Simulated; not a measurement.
A crystal relaxed with r2SCAN in a PAW code has space group Amm2 (No. 38) and a = 3.193 Å, b = 6.421 Å, c = 9.077 Å.

```json
{"atom": "Xx", "site": "2a", "x": "0.0000", "y": "0.5000", "z": "0.4983"}
{"atom": "Xx", "site": "4e", "x": "0.5000", "y": "0.7480", "z": "0.2504"}
{"atom": "In", "site": "2a", "x": "0.0000", "y": "0.5000", "z": "0.9989"}
{"atom": "N", "site": "2b", "x": "0.5000", "y": "0.5000", "z": "0.6253"}
{"atom": "N", "site": "4d", "x": "0.0000", "y": "0.2311", "z": "0.8654"}
{"atom": "N", "site": "2b", "x": "0.5000", "y": "0.5000", "z": "0.1460"}
```

The r2SCAN gap is direct at Γ: 2.42 eV. With PBE the gap is 1.97 eV and direct, at Γ. Meshes: r2SCAN 8×6×6, PBE 8×6×6. r2SCAN's ε∞ is 4.9 along all three axes, to this precision.

**Question.** Which element is Xx?
A. Tl
B. Ga
C. Al
D. B

**Answer.** C. Xx is Al: Al3InN4 as one 8-atom ordering (Amm2) on the zincblende lattice. Al is surrounded by 4 N at 1.91–1.97 Å; Al is surrounded by 4 N at 1.85–1.98 Å; In is surrounded by 4 N at 2.08–2.11 Å; N is surrounded by 4 Al at 1.97–1.98 Å; N is surrounded by 3 Al at 1.91 Å and 1 In at 2.11 Å; N is surrounded by 2 Al at 1.85 Å and 2 In at 2.08 Å.

No spin polarisation. The prototype was imposed, so other structures may be more stable.

No spin-orbit coupling is included; it can move band edges with weight on the heavy atoms by tenths of an eV.

Cost: 5 timed runs behind this (inputs of 8 atoms) needed 5.2 s to 1.7 min of wall time each (median 16 s), on 4 threads of Intel Xeon Platinum 8488C (Sapphire Rapids). For example: PBE band structure, 5.2 s; r2SCAN single point, 7.9 s; r2SCAN relaxation, 16 s; PBE relaxation, 22 s. This isn't a like-for-like benchmark. The hosts were shared, so the times are rough. The program was a development build.
